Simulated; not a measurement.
# AlGaAs2: from a guess to a relaxed structure

The task: take a trial cell of AlGaAs2 to zero force and stress.

Program: an electronic-structure code. Level of theory: DFT PBE, scalar-relativistic, plane waves, PAW. These are calculated values, not measurements.

## (1) The structure to begin with

It takes space group P3m1 (No. 156, trigonal). The conventional cell has a = 3.856 Å, b = 3.856 Å, c = 6.360 Å, α = 90.00°, β = 90.00°, γ = 120.00°. Around Al (site symmetry 3m) lie 4 As at 2.37 to 2.38 Å. Ga (site symmetry 3m) is surrounded by 4 As at 2.37 to 2.38 Å. Around As (site symmetry 3m) lie 3 Ga at 2.37 Å and 1 Al at 2.38 Å. Around As (site symmetry 3m) lie 3 Al at 2.37 Å and 1 Ga at 2.38 Å.

Structure file:

```cif
data_structure
_symmetry_space_group_name_H-M 'P3m1'
_symmetry_Int_Tables_number 156
_cell_length_a 3.8564
_cell_length_b 3.8564
_cell_length_c 6.3598
_cell_angle_alpha 90.000
_cell_angle_beta 90.000
_cell_angle_gamma 120.000
_cell_volume 81.91
loop_
_atom_site_label
_atom_site_type_symbol
_atom_site_symmetry_multiplicity
_atom_site_Wyckoff_symbol
_atom_site_fract_x
_atom_site_fract_y
_atom_site_fract_z
_atom_site_occupancy
Al1 Al 1 b 0.33333 0.66667 0.99998 1
Ga1 Ga 1 c 0.66667 0.33333 0.49998 1
As1 As 1 b 0.33333 0.66667 0.37402 1
As2 As 1 c 0.66667 0.33333 0.87402 1
```

The start is an ordering of an alloy on its end members' structure types: elements ordered on the sites of the GaAs type, Al/Ga on Ga (P3m1, No. 156).

## (2) The guess as it stands, on a coarse mesh

File input.yaml:

```yaml
crystal:
  lattice:
    - [3.85637215, 0.0, 0.0]
    - [-1.92818607, 3.33971624, 0.0]
    - [0.0, 0.0, 6.35981302]
  atoms:
    - { symbol: Al, position: [0.33333333, 0.66666667, 0.99998409] }
    - { symbol: Ga, position: [0.66666667, 0.33333333, 0.49998409] }
    - { symbol: As, position: [0.33333333, 0.66666667, 0.3740159] }
    - { symbol: As, position: [0.66666667, 0.33333333, 0.8740159] }
basis:
  ecutwfc: 420
kpoints:
  mp_grid: { grid: [6, 6, 4] }
hamiltonian:
  xc: pbe
scf:
  occupations: { method: gaussian, width: 0.1 }
  lower_state_search: "off"
output:
  forces: true
  stress: true
  eigenvalues: true
```

Launch:

```console
> dft run input.yaml --threads 1 --pin off --max-ram 2560MiB --backend cpu --events-out ev --progress --plain --runs-dir out
```

Log (excerpt; [...] marks lines left out):

```text
[...]
SCF converged after 7 iterations
Free energy (F): -14033.984073 eV
[...]
E sigma→0 (E₀):  -14033.984073 eV
Fermi energy:    9.330310 eV
[...]
--- Forces (eV/Å), atoms counted from 1 ---
  atom   1  Al     0.00000000     0.00000000    -0.03513823
  atom   2  Ga    -0.00000000    -0.00000000     0.11132423
  atom   3  As     0.00000000     0.00000000    -0.11366538
  atom   4  As    -0.00000000     0.00000000     0.03746192
[...]
--- Stress (GPa, compression-positive) ---
       12.593719       0.000000      -0.000000
       -0.000000      12.593719       0.000000
       -0.000000       0.000000      12.311809
  P = ⅓ Tr σ = 12.4997 GPa (124.997 kbar)
--- Band table (eV; the first three rows and the last of 24) ---
  k-point 0: bands = ["-26.3671", "-26.3671", "-26.3490", "-26.3425", "-26.3425", "-26.1600", "-26.1436", "-26.1436", "-26.1195", "-26.1195", "-6.2581", "-6.1837", "-6.1837", "-6.0944", "-6.0944", "-4.4425", "-2.5365", "1.9194", "7.4273", "7.4273", "8.4675", "8.6963", "8.6963", "9.9589", [...]
[...]
```

It took 8 s on 1 thread of Intel Xeon at 2.70GHz, shared host; peak memory 0.36 GiB.

Read-out: pressure 12.5 GPa, largest force 0.11 eV/Å, gap on this mesh 1.26 eV. A cheap, loose relaxation comes first.

## (3) A loose first relaxation

input.yaml: that of step 2 with these lines changed.

```diff
@@ -23 +23,6 @@
   eigenvalues: true
+relax:
+  adjacent_minimum: "off"
+  f_tol: 0.04
+  max_steps: 70
+  cell: { stress_tol: 0.4 }
```

Launch:

```console
> dft run input.yaml --threads 1 --pin off --max-ram 2560MiB --backend cpu --events-out ev --progress --plain --runs-dir out
```

Log:

```text
Warning: RAYON_NUM_THREADS=1 ignored (pool sized by the plan → 1); use --threads N
Engine: dft, x86_64-unknown-linux-gnu
Pseudopotentials: kind: paw
Pseudopotential: Al, paw, valence charge 3, recommended cutoff 420 eV (normal), Al.paw
Pseudopotential: Ga, paw, valence charge 13, recommended cutoff 420 eV (normal), Ga.paw
Pseudopotential: As, paw, valence charge 15, recommended cutoff 420 eV (normal), As.paw
Functional definition: PBE
  parameter kappa = 0.804
  parameter beta = 0.06672455060314922
  exchange = pbe_x(kappa = kappa, mu = beta*pi^2/3)
  correlation = pbe_c(beta = beta)
Crystal: 4 atoms, lattice volume = 81.909 Å³
Basis set: ecut = 420 eV, 1617 PW (Γ), exchange–correlation on 54×54×90 points (8 copies of the dense FFT grid, shifted against one another)
Bands: 28, of which v1, the nominal top of the filled ones, is band 23 counted from 1 (22 counted from 0)
Symmetry: 6 space group operations
Space group: P3m1 (ITA 156), of the structure as read, at distance tolerance 4.3e-5 Å
k-points: 24 of 144 (time reversal used)
Non-local potential: Al, projectors of the file, l = 0: 2, l = 1: 2, l = 2: 1
Non-local potential: Ga, projectors of the file, l = 0: 2, l = 1: 2, l = 2: 3, l = 3: 1
Non-local potential: As, projectors of the file, l = 0: 2, l = 1: 2, l = 2: 3, l = 3: 1
PAW form: soft (Blöchl's): semilocal exchange-correlation on the pseudo side does not see the compensation charge
PAW one-centre angular grid: Al, 110 points (default); XC on 64 Gauss nodes
PAW one-centre angular grid: Ga, 590 points (default); XC on 64 Gauss nodes
PAW one-centre angular grid: As, 590 points (default); XC on 64 Gauss nodes
Initial density: superposition of atomic densities (neutral atoms: chi_scale 0, normalization atom), corrected by the library's trained network
Initial wavefunctions: pseudopotential atomic-orbital guess
Functional: x = pbe(κ = 0.804, μ = 0.2195149727645171), c = pbe(β = 0.06672455060314922)
SCF iter   1: F=—  HF=-14033.986022 eV  |F-HF|=—  |Δ(HF+E_count)|=         —  Δρ=1.24e-3  dr2=2.37e-3  ethr=1.77e-3  ⟨swp⟩=5.8  Hψ=2842  notcnv=0
preconditioner: auto → Resta (q_TF=auto, 2.478 Å⁻¹)  ε∞=3.6  [insulator: Δε(μ)=1.246 eV  Ē_g=12.990 eV  σ=0.100 eV  W_gap=1.00  n_scr=22 (ndim 8)  ℏωp=20.9 eV  f_vac=0.031  D(μ)=0.00/eV (n_scr^D=0)  ε∞_Penn≈3.6]
SCF iter   2: F=—  HF=-14033.984179 eV  |F-HF|=—  |Δ(HF+E_count)|=   1.84e-3  Δρ=6.95e-4  dr2=5.22e-4  ethr=5.16e-6  ⟨swp⟩=2.0  Hψ=1132  notcnv=0
SCF iter   3: F=—  HF=-14033.984113 eV  |F-HF|=—  |Δ(HF+E_count)|=   6.63e-5  Δρ=3.21e-4  dr2=1.40e-4  ethr=1.14e-6  ⟨swp⟩=2.0  Hψ=950  notcnv=0
SCF iter   4: F=—  HF=-14033.984124 eV  |F-HF|=—  |Δ(HF+E_count)|=   1.15e-5  Δρ=1.25e-4  dr2=1.43e-5  ethr=3.05e-7  ⟨swp⟩=2.0  Hψ=829  notcnv=0
SCF iter   5: F=—  HF=-14033.984073 eV  |F-HF|=—  |Δ(HF+E_count)|=   5.15e-5  Δρ=3.12e-5  dr2=1.08e-6  ethr=3.12e-8  ⟨swp⟩=2.0  Hψ=1200  notcnv=0
SCF iter   6: F=—  HF=-14033.984073 eV  |F-HF|=—  |Δ(HF+E_count)|=   6.65e-7  Δρ=1.15e-5  dr2=1.59e-7  ethr=2.35e-9  ⟨swp⟩=2.0  Hψ=1200  notcnv=0
SCF iter   7: F=-14033.984073 eV  HF=-14033.984073 eV  |F-HF|=1.96e-8  |Δ(HF+E_count)|=   1.49e-7  Δρ=4.37e-6  dr2=1.37e-8  ethr=2.17e-10  ⟨swp⟩=8.5  Hψ=3114  notcnv=0
SCF 1 converged in 7 iterations: F = -14033.984073 eV  dr2 = 1.37e-8
relax step   1: F+E_penalty+E_count = -14033.98407306 eV  Δ(F+E_penalty+E_count) = +0.000e0 eV  max|allowed force component| = 1.137e-1 eV/Å  Δτ_max = 0.0000 Å  P = +12.500 GPa  Ω = 81.909 Å³  (7 SCF iters, dr2 threshold 1.00e-7 eV, accepted)
Crystal: 4 atoms, lattice volume = 91.342 Å³
Basis set: ecut = 420 eV, 1787 PW (Γ), exchange–correlation on 54×54×90 points (8 copies of the dense FFT grid, shifted against one another)
Initial density: handed on by an earlier stage of this run
Initial wavefunctions: those handed on with the density
iter 1 solved again at ethr=6.29e-5 eV; its pass at ethr=3.10e-3 eV (dr2=2.90e-2 eV) is discarded
SCF iter   1: F=—  HF=-14034.391973 eV  |F-HF|=—  |Δ(HF+E_count)|=         —  Δρ=4.58e-3  dr2=2.90e-2  ethr=6.29e-5  ⟨swp⟩=1.2  Hψ=3951  notcnv=0
preconditioner: auto → Resta (q_TF=auto, 2.434 Å⁻¹)  ε∞=3.5  [insulator: Δε(μ)=0.742 eV  Ē_g=12.507 eV  σ=0.100 eV  W_gap=1.00  n_scr=22 (ndim 8)  ℏωp=19.8 eV  f_vac=0.064  D(μ)=0.00/eV (n_scr^D=0)  ε∞_Penn≈3.5]
SCF iter   2: F=—  HF=-14034.388551 eV  |F-HF|=—  |Δ(HF+E_count)|=   3.42e-3  Δρ=2.84e-3  dr2=1.11e-2  ethr=6.29e-5  ⟨swp⟩=1.0  Hψ=672  notcnv=0
SCF iter   3: F=—  HF=-14034.389373 eV  |F-HF|=—  |Δ(HF+E_count)|=   8.22e-4  Δρ=5.80e-4  dr2=4.71e-4  ethr=2.41e-5  ⟨swp⟩=2.0  Hψ=864  notcnv=0
SCF iter   4: F=—  HF=-14034.389602 eV  |F-HF|=—  |Δ(HF+E_count)|=   2.29e-4  Δρ=3.26e-4  dr2=1.19e-4  ethr=1.02e-6  ⟨swp⟩=2.0  Hψ=1224  notcnv=0
SCF iter   5: F=—  HF=-14034.389700 eV  |F-HF|=—  |Δ(HF+E_count)|=   9.82e-5  Δρ=9.78e-5  dr2=1.59e-5  ethr=2.60e-7  ⟨swp⟩=2.0  Hψ=1224  notcnv=0
SCF iter   6: F=—  HF=-14034.389733 eV  |F-HF|=—  |Δ(HF+E_count)|=   3.22e-5  Δρ=2.84e-5  dr2=8.76e-7  ethr=3.46e-8  ⟨swp⟩=3.0  Hψ=1224  notcnv=0
SCF iter   7: F=—  HF=-14034.389735 eV  |F-HF|=—  |Δ(HF+E_count)|=   2.57e-6  Δρ=2.00e-5  dr2=2.95e-7  ethr=8.70e-10  ⟨swp⟩=7.1  Hψ=3427  notcnv=0
SCF iter   8: F=-14034.389735 eV  HF=-14034.389735 eV  |F-HF|=4.10e-8  |Δ(HF+E_count)|=   1.65e-7  Δρ=4.83e-6  dr2=2.46e-8  ethr=6.41e-10  ⟨swp⟩=5.9  Hψ=2758  notcnv=0
SCF 2 converged in 8 iterations: F = -14034.389735 eV  dr2 = 2.46e-8
relax step   2: F+E_penalty+E_count = -14034.38973514 eV  Δ(F+E_penalty+E_count) = -4.057e-1 eV  max|allowed force component| = 2.771e-2 eV/Å  Δτ_max = 0.0076 Å  P = +2.248 GPa  Ω = 91.342 Å³  energy of the carried Pulay correction = -2.140e-3 eV  (8 SCF iters, dr2 threshold 4.00e-7 eV, accepted)
Crystal: 4 atoms, lattice volume = 93.709 Å³
Basis set: ecut = 420 eV, 1811 PW (Γ), exchange–correlation on 54×54×90 points (8 copies of the dense FFT grid, shifted against one another)
iter 1 solved again at ethr=3.11e-6 eV; its pass at ethr=3.10e-3 eV (dr2=1.43e-3 eV) is discarded
SCF iter   1: F=—  HF=-14034.409064 eV  |F-HF|=—  |Δ(HF+E_count)|=         —  Δρ=1.02e-3  dr2=1.37e-3  ethr=3.11e-6  ⟨swp⟩=2.9  Hψ=4013  notcnv=0
preconditioner: auto → Resta (q_TF=auto, 2.423 Å⁻¹)  ε∞=3.5  [insulator: Δε(μ)=0.631 eV  Ē_g=12.401 eV  σ=0.100 eV  W_gap=1.00  n_scr=22 (ndim 8)  ℏωp=19.6 eV  f_vac=0.053  D(μ)=0.00/eV (n_scr^D=0)  ε∞_Penn≈3.5]
SCF iter   2: F=—  HF=-14034.408891 eV  |F-HF|=—  |Δ(HF+E_count)|=   1.73e-4  Δρ=6.18e-4  dr2=5.23e-4  ethr=2.98e-6  ⟨swp⟩=1.0  Hψ=672  notcnv=0
SCF iter   3: F=—  HF=-14034.408914 eV  |F-HF|=—  |Δ(HF+E_count)|=   2.34e-5  Δρ=1.35e-4  dr2=2.79e-5  ethr=1.14e-6  ⟨swp⟩=2.0  Hψ=1178  notcnv=0
SCF iter   4: F=—  HF=-14034.408816 eV  |F-HF|=—  |Δ(HF+E_count)|=   9.82e-5  Δρ=7.90e-5  dr2=6.54e-6  ethr=6.06e-8  ⟨swp⟩=2.0  Hψ=1224  notcnv=0
SCF iter   5: F=—  HF=-14034.408828 eV  |F-HF|=—  |Δ(HF+E_count)|=   1.17e-5  Δρ=2.61e-5  dr2=7.87e-7  ethr=1.42e-8  ⟨swp⟩=2.0  Hψ=984  notcnv=0
SCF iter   6: F=-14034.408828 eV  HF=-14034.408828 eV  |F-HF|=4.52e-8  |Δ(HF+E_count)|=   5.81e-7  Δρ=1.32e-5  dr2=1.62e-7  ethr=8.70e-10  ⟨swp⟩=7.0  Hψ=3378  notcnv=0
SCF 3 converged in 6 iterations: F = -14034.408828 eV  dr2 = 1.62e-7
relax step   3: F+E_penalty+E_count = -14034.40882837 eV  Δ(F+E_penalty+E_count) = -1.909e-2 eV  max|allowed force component| = 1.367e-2 eV/Å  Δτ_max = 0.0022 Å  P = +0.438 GPa  Ω = 93.709 Å³  energy of the carried Pulay correction = -2.641e-3 eV  (6 SCF iters, dr2 threshold 4.00e-7 eV, accepted)
Crystal: 4 atoms, lattice volume = 94.301 Å³
iter 1 solved again at ethr=2.43e-7 eV; its pass at ethr=3.10e-3 eV (dr2=1.12e-4 eV) is discarded
SCF iter   1: F=—  HF=-14034.409650 eV  |F-HF|=—  |Δ(HF+E_count)|=         —  Δρ=2.61e-4  dr2=8.93e-5  ethr=2.43e-7  ⟨swp⟩=3.4  Hψ=4010  notcnv=0
preconditioner: auto → Resta (q_TF=auto, 2.421 Å⁻¹)  ε∞=3.5  [insulator: Δε(μ)=0.604 eV  Ē_g=12.379 eV  σ=0.100 eV  W_gap=1.00  n_scr=22 (ndim 8)  ℏωp=19.5 eV  f_vac=0.050  D(μ)=0.00/eV (n_scr^D=0)  ε∞_Penn≈3.5]
SCF iter   2: F=—  HF=-14034.409553 eV  |F-HF|=—  |Δ(HF+E_count)|=   9.63e-5  Δρ=1.57e-4  dr2=3.36e-5  ethr=1.94e-7  ⟨swp⟩=1.0  Hψ=672  notcnv=0
SCF iter   3: F=—  HF=-14034.409555 eV  |F-HF|=—  |Δ(HF+E_count)|=   2.01e-6  Δρ=3.19e-5  dr2=1.41e-6  ethr=7.31e-8  ⟨swp⟩=2.2  Hψ=1091  notcnv=0
SCF iter   4: F=—  HF=-14034.409556 eV  |F-HF|=—  |Δ(HF+E_count)|=   2.18e-7  Δρ=1.89e-5  dr2=4.23e-7  ethr=8.70e-10  ⟨swp⟩=7.0  Hψ=3618  notcnv=0
SCF iter   5: F=-14034.409556 eV  HF=-14034.409556 eV  |F-HF|=7.41e-8  |Δ(HF+E_count)|=   6.04e-7  Δρ=6.36e-6  dr2=6.07e-8  ethr=8.70e-10  ⟨swp⟩=6.0  Hψ=2982  notcnv=0
SCF 4 converged in 5 iterations: F = -14034.409556 eV  dr2 = 6.07e-8
relax step   4: F+E_penalty+E_count = -14034.40955627 eV  Δ(F+E_penalty+E_count) = -7.279e-4 eV  max|allowed force component| = 3.290e-3 eV/Å  Δτ_max = 0.0014 Å  P = +0.021 GPa  Ω = 94.301 Å³  energy of the carried Pulay correction = -2.764e-3 eV  (5 SCF iters, dr2 threshold 4.00e-7 eV, accepted)
Basis set: ecut = 420 eV, 1811 PW (Γ), exchange–correlation on 60×60×90 points (8 copies of the dense FFT grid, shifted against one another)
Initial wavefunctions: pseudopotential atomic-orbital guess (no wavefunctions were taken with the density)
iter 1 solved again at ethr=2.16e-7 eV; its pass at ethr=3.10e-3 eV (dr2=9.91e-5 eV) is discarded
SCF iter   1: F=—  HF=-14034.403726 eV  |F-HF|=—  |Δ(HF+E_count)|=         —  Δρ=8.00e-4  dr2=1.87e-5  ethr=2.16e-7  ⟨swp⟩=2.7  Hψ=4305  notcnv=0
preconditioner: auto → Resta (q_TF=auto, 2.421 Å⁻¹)  ε∞=3.5  [insulator: Δε(μ)=0.606 eV  Ē_g=12.381 eV  σ=0.100 eV  W_gap=1.00  n_scr=22 (ndim 8)  ℏωp=19.5 eV  f_vac=0.049  D(μ)=0.00/eV (n_scr^D=0)  ε∞_Penn≈3.5]
SCF iter   2: F=—  HF=-14034.411251 eV  |F-HF|=—  |Δ(HF+E_count)|=   7.53e-3  Δρ=4.06e-4  dr2=4.58e-6  ethr=4.06e-8  ⟨swp⟩=3.0  Hψ=1284  notcnv=0
SCF iter   3: F=—  HF=-14034.413773 eV  |F-HF|=—  |Δ(HF+E_count)|=   2.52e-3  Δρ=6.23e-5  dr2=2.85e-7  ethr=9.97e-9  ⟨swp⟩=2.0  Hψ=895  notcnv=0
SCF iter   4: F=—  HF=-14034.413831 eV  |F-HF|=—  |Δ(HF+E_count)|=   5.81e-5  Δρ=1.08e-5  dr2=7.79e-8  ethr=6.20e-10  ⟨swp⟩=2.0  Hψ=984  notcnv=0
SCF iter   5: F=—  HF=-14034.413831 eV  |F-HF|=—  |Δ(HF+E_count)|=   3.26e-7  Δρ=3.11e-6  dr2=1.83e-8  ethr=1.69e-10  ⟨swp⟩=2.0  Hψ=952  notcnv=0
SCF iter   6: F=—  HF=-14034.413831 eV  |F-HF|=—  |Δ(HF+E_count)|=   2.55e-8  Δρ=1.23e-6  dr2=3.08e-9  ethr=3.98e-11  ⟨swp⟩=2.2  Hψ=948  notcnv=0
SCF iter   7: F=-14034.413831 eV  HF=-14034.413831 eV  |F-HF|=1.71e-10  |Δ(HF+E_count)|=   7.13e-9  Δρ=3.13e-7  dr2=1.20e-10  ethr=5.57e-12  ⟨swp⟩=4.0  Hψ=2271  notcnv=0
SCF 5 converged in 7 iterations: F = -14034.413831 eV  dr2 = 1.20e-10
relax step   5: F+E_penalty+E_count = -14034.41383132 eV  Δ(F+E_penalty+E_count) = -4.275e-3 eV  max|allowed force component| = 3.362e-3 eV/Å  Δτ_max = 0.0000 Å  P = +0.072 GPa  Ω = 94.301 Å³  stress off target by 8.85e-2 GPa  SCF on the basis re-selected at this cell (its energy is not comparable with the rows above)  (7 SCF iters)
basis re-selected at this cell: Δ(F+E_penalty+E_count) = -4.275e-3 eV, ΔP = +0.051 GPa vs the last step (what re-selecting the basis moved, of the pressure what is left beyond the Pulay correction that the steps carried, after the strain that the cell walked since its last selection, with what the two solves' SCF thresholds leave and, on support functions, any second-order correction that the steps lacked; it is no measure of the basis error at this ecutwfc). The dense FFT grid was sized anew with the basis: this SCF ran on 30×30×45 points, the steps before it on 27×27×45, so part of this shift can come from that change (see relax.cell in the input reference). This SCF's stress stands 8.85e-2 GPa from its target on what of the cell is left free (relax.cell.stress_tol is 4.00e-1 GPa) and its largest allowed force component is 3.36e-3 eV/Å (relax.f_tol is 4.00e-2 eV/Å): within both
SCF converged after 7 iterations
Free energy (F): -14034.413831 eV
Harris-Foulkes:  -14034.413831 eV  (|F-HF|=1.71e-10)
Internal energy: -14034.413831 eV  (E = F + TS)
E sigma→0 (E₀):  -14034.413831 eV
Entropy (-TS):   -0.000000 eV (-0.000 meV/atom)
Fermi energy:    7.196349 eV
--- Per-component energies (eV) ---
  E_band       = -604.915023
  E_kinetic    = 344.122878
  E_local      = -6473.060055  (includes V_loc(G=0)·N_el)
  E_nonlocal   = -905.569467
  E_hartree    = 3313.457748
  E_xc         = -266.434857
  E_vxc        = -244.434815  (∫ρ·V_xc dr)
  E_paw        = -6127.806768  (= ΣΔE_a)
  E_vpaw       = 47.110931  (= ΣTr[D̂ρ^β])
  E_aug_tail   = -0.000093  (compensation charges beyond the density's cutoff)
  E_ewald      = -3919.123217
  E_smearing   = -0.000000  (= −TS)
  E_closure    = -0.000000  (closes the sum)
  Σ components = -14034.413831   (vs F -14034.413831, Δ=0.00e0)
--- Forces (eV/Å), atoms counted from 1 ---
  atom   1  Al     0.00000000     0.00000000    -0.00114814
  atom   2  Ga    -0.00000000    -0.00000000    -0.00242952
  atom   3  As     0.00000000     0.00000000     0.00336339
  atom   4  As    -0.00000000    -0.00000000     0.00021860
  max |Σ_I F_I| component: 4.33e-6 eV/Å
--- Stress (GPa, compression-positive) ---
        0.088534      -0.000000       0.000000
       -0.000000       0.088534      -0.000000
        0.000000      -0.000000       0.039131
  P = ⅓ Tr σ = 0.0721 GPa (0.721 kbar)
--- Band table (eV; the first three rows and the last of 24) ---
  k-point 0: bands = ["-28.0138", "-28.0138", "-27.9974", "-27.9952", "-27.9952", "-27.8810", "-27.8685", "-27.8685", "-27.8480", "-27.8480", "-7.7735", "-7.7316", "-7.7316", "-7.6745", "-7.6745", "-5.2737", "-3.7775", "0.8651", "5.7889", "5.7889", "6.7032", "6.8883", "6.8883", "7.4935", "8.4476", "10.5888", "10.5888", "10.9835"]
  k-point 1: bands = ["-28.0138", "-28.0138", "-27.9974", "-27.9952", "-27.9952", "-27.8810", "-27.8685", "-27.8685", "-27.8480", "-27.8480", "-7.7736", "-7.7316", "-7.7316", "-7.6745", "-7.6745", "-5.1219", "-4.0811", "1.4992", "5.0652", "5.9089", "5.9089", "6.7024", "6.7024", "8.0584", "9.1828", "10.7667", "10.7667", "11.0366"]
  k-point 2: bands = ["-28.0138", "-28.0138", "-27.9974", "-27.9952", "-27.9952", "-27.8810", "-27.8685", "-27.8685", "-27.8480", "-27.8480", "-7.7737", "-7.7316", "-7.7316", "-7.6745", "-7.6745", "-4.7999", "-4.5363", "2.7601", "3.3917", "6.1339", "6.1339", "6.4148", "6.4148", "8.3966", "9.0790", "11.1527", "11.1527", "11.3895"]
  k-point 23: bands = ["-28.0133", "-28.0131", "-27.9967", "-27.9954", "-27.9953", "-27.8802", "-27.8689", "-27.8687", "-27.8474", "-27.8472", "-7.7973", "-7.7322", "-7.7147", "-7.6786", "-7.6760", "-3.3826", "-3.2283", "0.5233", "1.4212", "3.3728", "3.4376", "5.3940", "5.4343", "8.8679", "9.5362", "11.2576", "11.8605", "13.1296"]
--- Relaxed structure (4 steps of the walk, 4 accepted, 1 SCFs on fresh bases) ---
  F+E_penalty+E_count = -14034.41383132 eV   max|allowed force component| = 3.362e-3 eV/Å   (the final SCF, on the basis selected at the relaxed cell)
  cell:  # Å, volume = 94.3009 Å³
    - [4.045618874646492, -3.0284150920117165e-9, -1.7095400908287056e-17]
    - [-2.022809434700562, 3.5036087209878826, 2.3748850465644786e-17]
    - [-2.819322127169279e-17, 2.894751073576005e-17, 6.65296424868945]
  atoms:
    - { symbol: Al, position: [0.33333333333333337, 0.6666666666666666, 0.9987298492662425] }
    - { symbol: Ga, position: [0.6666666666666665, 0.3333333333333333, 0.5006880602521326] }
    - { symbol: As, position: [0.33333333333333337, 0.6666666666666666, 0.3730446926375959] }
    - { symbol: As, position: [0.6666666666666665, 0.3333333333333333, 0.8755373778440287] }
```

Wall time 34 s (1 thread of Intel Xeon at 2.70GHz, shared host); peak memory 0.39 GiB.

Step by step:

```csv
step,energy from step 1 (eV/cell),largest force component (eV/Å),pressure (GPa),volume (Å³)
1,0.0000,0.1137,12.50,81.91
2,-0.4057,0.0277,2.25,91.34
3,-0.4248,0.0137,0.44,93.71
4,-0.4255,0.0033,0.02,94.30
5,-0.4298,0.0034,0.07,94.30
```

Step 1 is the start. Step 5 repeats the geometry before it on a plane-wave basis chosen anew for that cell, so its energy need not be comparable with the rows above.

|  | before | after | change |
| --- | --- | --- | --- |
| a (Å) | 3.856 | 4.046 | +4.9 % |
| b (Å) | 3.856 | 4.046 | +4.9 % |
| c (Å) | 6.360 | 6.653 | +4.6 % |
| volume (Å³/atom) | 20.48 | 23.58 | +15.1 % |
| shortest distance (Å) | 2.366 | 2.475 | +4.6 % |
| space group (0.01 Å) | P3m1 | P3m1 | same |

The run keeps the 6 symmetry operations of the start, so it could not have lowered the symmetry.

(Continued in part 2 of 2.)
